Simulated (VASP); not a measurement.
A run of VASP 6.6.1 is set up as follows.

Contents of INCAR:

```
PREC     = Accurate       # precision mode
ENCUT    = 520            # plane-wave cutoff, eV
EDIFF    = 1E-6           # SCF threshold, eV
ISMEAR   = 0              # smearing method
SIGMA    = 0.05           # smearing width, eV
LREAL    = False          # projectors in reciprocal space
LASPH    = True           # aspherical terms in the spheres
NELM     = 150            # most SCF steps
ALGO     = Normal         # electronic algorithm
ISIF     = 2              # what is computed and relaxed
LWAVE    = False          # write WAVECAR
LCHARG   = False          # write CHGCAR
ISPIN    = 2              # spin polarisation
MAGMOM   = 3 0 0 0        # initial moments
LORBIT   = 11             # projections on sites
NUPDOWN  = 3              # fixed moment
LMAXMIX  = 4              # l up to which the mixer works
LDAU     = True           # DFT+U
LDAUTYPE = 2            
LDAUL    = 2 -1           # shell
LDAUU    = 7 0            # U, eV
LDAUJ    = 0 0          
LDAUPRINT= 1            
GGA      = PS             # functional
NBANDS   = 26             # bands
```

Contents of KPOINTS:

```
Automatic mesh
0
Gamma
  5 5 5
```

POSCAR

```
FeF3
1.0
    3.9761597000      0.0000000000      0.0000000000
    0.0000000000      3.9761597000      0.0000000000
    0.0000000000      0.0000000000      3.9761597000
Fe F
1 3
Direct
    0.0000000000      0.0000000000      0.0000000000
    0.5000000000      0.0000000000      0.0000000000
    0.0000000000      0.0000000000      0.5000000000
    0.0000000000      0.5000000000      0.0000000000
```

Potentials or basis: VASP PAW PBE potentials, release 64 (Fe, F).

The run is started by

```bash
$ cat potpaw_PBE.64/Fe/POTCAR potpaw_PBE.64/F/POTCAR > POTCAR
$ mpirun -np 1 vasp_std > vasp.out
```

Estimate the pressure.

-11.1 GPa.

Eigenvalues of the final occupation matrices:
```
    site  spin  trace               eigenvalues
site 1 d     1   4.64  0.83 0.83 0.99 0.99 0.99
site 1 d     2   1.32  0.11 0.11 0.37 0.37 0.37
```

Caveat: the PAW data sets were made with another functional, which shifts forces and pressure a little; the total moment is fixed, so each spin has its own Fermi level; a cell with one magnetic atom can't hold antiferromagnetic order, which such compounds often take. The state reached can hang on the start; a lower one may exist.

The PBEsol+U single point behind this (4 atoms in its input) needed 16 s of wall time on one MPI rank of AMD EPYC 9R45 (Zen 5). The host was shared with other jobs, which can slow a run.
